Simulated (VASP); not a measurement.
# Ru: training a machine-learned force field on the fly

Ru, P6_3/mmc (no. 194), 36 atoms in the cell. PBE, on-the-fly training of a machine-learned force field; PAW potentials Ru (PBE set).

Ensemble: NpT.

## Input

INCAR.step1:
```
SYSTEM = Ru
ALGO = Fast
EDIFF = 1E-5
ENCUT = 280
GGA = PE
IBRION = 0
ISIF = 3
ISMEAR = -1
ISYM = 0
KPAR = 4
LANGEVIN_GAMMA = 10
LANGEVIN_GAMMA_L = 10
LASPH = .TRUE.
LCHARG = .FALSE.
LREAL = Auto
LWAVE = .FALSE.
MDALGO = 3
ML_LMLFF = .TRUE.
ML_MODE = train
NCORE = 2
NELM = 60
NSW = 4000
PMASS = 100
POTIM = 4.0
PREC = Normal
RANDOM_SEED = 417744 0 0
SIGMA = 0.06
TEBEG = 210
TEEND = 910
```

INCAR.step2:
```
SYSTEM = Ru
ALGO = Fast
EDIFF = 1E-5
ENCUT = 280
GGA = PE
ISMEAR = -1
ISYM = 0
KPAR = 4
LASPH = .TRUE.
LCHARG = .FALSE.
LREAL = Auto
LWAVE = .FALSE.
ML_LMLFF = .TRUE.
ML_MODE = refit
NCORE = 2
NELM = 60
PREC = Normal
SIGMA = 0.06
```

KPOINTS:
```
k-points
0
Monkhorst-Pack
  2 2 2
```

POSCAR:
```
Ru
1.0
    8.1174000000      0.0000000000      0.0000000000
   -4.0587000000      7.0298746128      0.0000000000
    0.0000000000      0.0000000000      8.5638000000
Ru
36
Direct
    0.2222222222      0.1111111111      0.3750000000
    0.2222222222      0.1111111111      0.8750000000
    0.2222222222      0.4444444444      0.3750000000
    0.2222222222      0.4444444444      0.8750000000
    0.2222222222      0.7777777778      0.3750000000
    0.2222222222      0.7777777778      0.8750000000
    0.5555555556      0.1111111111      0.3750000000
    0.5555555556      0.1111111111      0.8750000000
    0.5555555556      0.4444444444      0.3750000000
    0.5555555556      0.4444444444      0.8750000000
    0.5555555556      0.7777777778      0.3750000000
    0.5555555556      0.7777777778      0.8750000000
    0.8888888889      0.1111111111      0.3750000000
    0.8888888889      0.1111111111      0.8750000000
    0.8888888889      0.4444444444      0.3750000000
    0.8888888889      0.4444444444      0.8750000000
    0.8888888889      0.7777777778      0.3750000000
    0.8888888889      0.7777777778      0.8750000000
    0.1111111111      0.2222222222      0.1250000000
    0.1111111111      0.2222222222      0.6250000000
    0.1111111111      0.5555555556      0.1250000000
    0.1111111111      0.5555555556      0.6250000000
    0.1111111111      0.8888888889      0.1250000000
    0.1111111111      0.8888888889      0.6250000000
    0.4444444444      0.2222222222      0.1250000000
    0.4444444444      0.2222222222      0.6250000000
    0.4444444444      0.5555555556      0.1250000000
    0.4444444444      0.5555555556      0.6250000000
    0.4444444444      0.8888888889      0.1250000000
    0.4444444444      0.8888888889      0.6250000000
    0.7777777778      0.2222222222      0.1250000000
    0.7777777778      0.2222222222      0.6250000000
    0.7777777778      0.5555555556      0.1250000000
    0.7777777778      0.5555555556      0.6250000000
    0.7777777778      0.8888888889      0.1250000000
    0.7777777778      0.8888888889      0.6250000000
```

Commands (each step's output is kept before the next begins):
```
cat potpaw_PBE.64/Ru/POTCAR > POTCAR
cp INCAR.step1 INCAR
mpirun -np 8 vasp_std > vasp.out
cp ML_ABN ../ML_AB1
cp ML_FFN ../ML_FFB
cp ML_ABN ML_AB
cp INCAR.step2 INCAR
mpirun -np 8 vasp_std > vasp.out
cp ML_FFN ../ML_FF
```

## Result

- Force error on the training data (eV/Å): 0.0347
- Energy error on the training data (eV/atom): 0.00040
- Steps with first-principles forces: 54
- Steps in all: 970

Stages of the training:

| From (K) | To (K) | Steps | With first-principles forces | Force error (eV/Å) |
|---|---|---|---|---|
| 210 | 910 | 970 | 54 | 0.0537 |

Its time limit ended the stage from 210 to 910 K at step 970 of 4000, near 380 K.

The force field was trained in 970 steps, 54 of them with a first-principles calculation.

VASP 6.6.1 took 4509 s on 8 cores (Intel Xeon Platinum 8259CL @ 2.50GHz (Skylake/Cascade Lake)), a shared host.
